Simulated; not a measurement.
Elements on the sites of an ideal rock salt lattice, at a guessed lattice constant:

```xyz
20
Lattice="2.2188 2.2188 4.4375 -2.2188 -2.2188 4.4375 6.6563 -4.4375 2.2188" Properties=species:S:1:pos:R:3 pbc="T T T"
C     4.4375   -2.2188    8.8750
C     6.6563   -2.2188    6.6563
C     4.4375   -4.4375    6.6563
C     0.0000    0.0000    6.6563
C     0.0000   -2.2188    4.4375
C     2.2188   -2.2188    2.2188
C     2.2188   -2.2188    6.6563
C     4.4375   -2.2188    4.4375
C     0.0000    0.0000    2.2188
C     2.2188    0.0000    4.4375
Ti    4.4375   -2.2188    6.6563
Cr    4.4375   -4.4375    4.4375
Cr    4.4375    0.0000    4.4375
W     4.4375   -2.2188    2.2188
W     6.6563   -2.2188    4.4375
W     0.0000    0.0000    0.0000
W     2.2188    0.0000    2.2188
W     2.2188   -2.2188    4.4375
W     0.0000    0.0000    4.4375
W     2.2188    0.0000    6.6563
```

Cell and atoms were relaxed without symmetry on coarser meshes and computed once more. Method: DFT PBEsol, scalar-relativistic, plane waves, PAW.

Settings: cutoff 420 eV, Γ-centred mesh 7×7×5 on the computed 20-atom cell, Gaussian smearing of 0.10 eV; collinear spin from starting moments 0 0 0 0 0 0 0 0 0 0 0 1.22 -1.1 0 0 0 0 0 0 0 μB.

The relaxation ran on 3×3×2 (shifted) k points with a smearing of 0.1 eV, from sites shaken by 0.02 Å.

**Question.** What does the relaxation give?

**Answer.** A volume of 9.91 Å³/atom and no gap on the mesh. It lies 0.02 eV/atom above the elements' standard states (static lattices, no corrections for gases). The atoms leave their sites by 0.07 Å (root mean square) and 0.17 Å at most, and the cell stretches by up to 0.6 % at fixed volume. One magnetic start was tried.

```yaml
crystal:
  lattice:
    - [2.14767, 2.14813, 4.27758]
    - [-2.17313, -2.16042, 4.29646]
    - [6.43762, -4.27440, 2.13056]
  atoms:
    - { symbol: C, position: [0.95004, 0.74695, 0.59900] }
    - { symbol: C, position: [0.85710, 0.25411, 0.79979] }
    - { symbol: C, position: [0.34585, 0.74480, 0.79948] }
    - { symbol: C, position: [0.75241, 0.75286, 0.99033] }
    - { symbol: C, position: [0.14969, 0.74752, 0.20709] }
    - { symbol: C, position: [0.04347, 0.24675, 0.39732] }
    - { symbol: C, position: [0.55928, 0.75083, 0.39804] }
    - { symbol: C, position: [0.45356, 0.25312, 0.59856] }
    - { symbol: C, position: [0.25683, 0.24517, 0.99202] }
    - { symbol: C, position: [0.64664, 0.25160, 0.20572] }
    - { symbol: Ti, position: [0.70345, 0.49954, 0.59516] }
    - { symbol: Cr, position: [0.09740, 0.49951, 0.81135] }
    - { symbol: Cr, position: [0.80318, 0.99722, 0.38954] }
    - { symbol: W, position: [0.19983, 0.00058, 0.60157] }
    - { symbol: W, position: [0.61006, 0.00147, 0.77689] }
    - { symbol: W, position: [0.99746, 0.99686, 0.00791] }
    - { symbol: W, position: [0.39791, 0.99844, 0.20803] }
    - { symbol: W, position: [0.29262, 0.49768, 0.41867] }
    - { symbol: W, position: [0.50523, 0.49910, 0.99110] }
    - { symbol: W, position: [0.90604, 0.50184, 0.18877] }
```

The final mesh leaves forces up to 0.08 eV/Å and stresses up to 0.7 GPa: the relaxation ran on a coarser mesh, so the cell's shape, its bonds and its energy belong partly to that mesh.

Spin-orbit coupling is left out, which matters for the bands of heavy elements.

Cost: 2 runs of about 18 core-minutes in all (earlier runs that led there not counted), on AMD EPYC 9R45 (Zen 5) (shared hosts).